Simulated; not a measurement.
The calculation used DFT PBE, scalar-relativistic, plane waves, PAW. Settings: cutoff 420 eV, Γ-centred meshes spaced at most about 0.3 Å⁻¹, and about 0.25 Å⁻¹ or finer for metals (2π included), Gaussian smearing. Spin is collinear in cells that carry moments; the others ran without spin or lost their moments.

All energies are static (0 K, no zero-point motion).

**Question.** Order these relaxed structures of CrB₃P₄ by energy, lowest first, with the energy over the lowest of them.
1.
(parallel moments up to 2.1 μB)
```cif
data_structure
_symmetry_space_group_name_H-M 'P-43m'
_symmetry_Int_Tables_number 215
_cell_length_a 4.7709
_cell_length_b 4.7709
_cell_length_c 4.7709
_cell_angle_alpha 90.000
_cell_angle_beta 90.000
_cell_angle_gamma 90.000
_cell_volume 108.59
loop_
_atom_site_label
_atom_site_type_symbol
_atom_site_symmetry_multiplicity
_atom_site_Wyckoff_symbol
_atom_site_fract_x
_atom_site_fract_y
_atom_site_fract_z
_atom_site_occupancy
Cr1 Cr 1 a 0.00000 0.00000 0.00000 1
B1 B 3 c 0.00000 0.50000 0.50000 1
P1 P 4 e 0.26752 0.73248 0.73248 1
```

2.
(no moments)
```cif
data_structure
_symmetry_space_group_name_H-M 'P-43m'
_symmetry_Int_Tables_number 215
_cell_length_a 4.5723
_cell_length_b 4.5723
_cell_length_c 4.5723
_cell_angle_alpha 90.000
_cell_angle_beta 90.000
_cell_angle_gamma 90.000
_cell_volume 95.59
loop_
_atom_site_label
_atom_site_type_symbol
_atom_site_symmetry_multiplicity
_atom_site_Wyckoff_symbol
_atom_site_fract_x
_atom_site_fract_y
_atom_site_fract_z
_atom_site_occupancy
Cr1 Cr 1 a 0.00000 0.00000 0.00000 1
B1 B 3 d 0.50000 0.00000 0.00000 1
P1 P 4 e 0.27773 0.27773 0.27773 1
```

**Answer.** 1 (0 meV/atom), 2 (144 meV/atom). Forms: cell 1 P-43m; cell 2 P-43m. Both come from invented guesses.

Another magnetic order may lie lower. Cells relaxed within their symmetry can be saddle points. Some structure types and database cells were kept out of the candidates from the start, so a known form may be missing.
